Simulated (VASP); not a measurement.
GeSe:

```
Ge Se
1.0
     0.00000    2.88560    2.88560
     2.88560    0.00000    2.88560
     2.88560    2.88560    0.00000
Ge Se
1 1
Direct
  0.00000 0.00000 0.00000
  0.75000 0.75000 0.75000
```

The cell was built by a generator and needn't be a form met in nature.

The cell isn't the ideal one: ordered vacancies on the anion sites of fluorite (F-43m, No. 216).

```yaml
Program: VASP 6.6.1
Task: relaxation of cell and atoms
Functional: PBE
Potentials_or_basis: VASP PAW PBE potentials, release 64 (Ge_d, Se)
Cutoff: 600 eV
k_mesh: 6 × 6 × 6
Occupations: gaussian, width 0.1 eV
Spin: no spin polarisation
```

At the start: pressure 17.0 GPa; volume 24.03 Å³/atom.

**Question.** How do energy, volume and symmetry change on relaxing?

**Answer.** Over 4 steps the energy falls by 336.0 meV/atom and the volume is 32.02 Å³/atom (+33.3 %); space group F-43m (No. 216, to 0.05 Å).

The path:
| step | energy change (eV) | largest force (eV/Å) | pressure (GPa) | volume (Å³) |
| --- | --- | --- | --- | --- |
| 1 | 0.0000 | 0.0000 | 17.04 | 48.05 |
| 2 | -0.6450 | 0.0000 | -2.02 | 68.11 |
| 3 | -0.6717 | 0.0000 | 0.25 | 63.58 |
| 4 | -0.6720 | 0.0000 | 0.01 | 64.04 |

Final structure:
```cif
data_structure
_symmetry_space_group_name_H-M 'P 1'
_symmetry_Int_Tables_number 1
_cell_length_a 4.4908
_cell_length_b 4.4908
_cell_length_c 4.4908
_cell_angle_alpha 60.000
_cell_angle_beta 60.000
_cell_angle_gamma 60.000
_cell_volume 64.04
loop_
_atom_site_label
_atom_site_type_symbol
_atom_site_fract_x
_atom_site_fract_y
_atom_site_fract_z
_atom_site_occupancy
Ge1 Ge 0.00000 0.00000 0.00000 1
Se1 Se 0.75000 0.75000 0.75000 1
```

Caveat: the volume moved by over 15 % at a fixed basis, so the end points are rough.

Time and hardware: the PBE cell relaxation behind this (2 atoms in its input) took 32 s (wall time) on one MPI rank of Intel Xeon 6975P-C (Granite Rapids). Launch command: `mpirun -np 1 vasp_std > vasp.out`. The host was shared with other jobs.
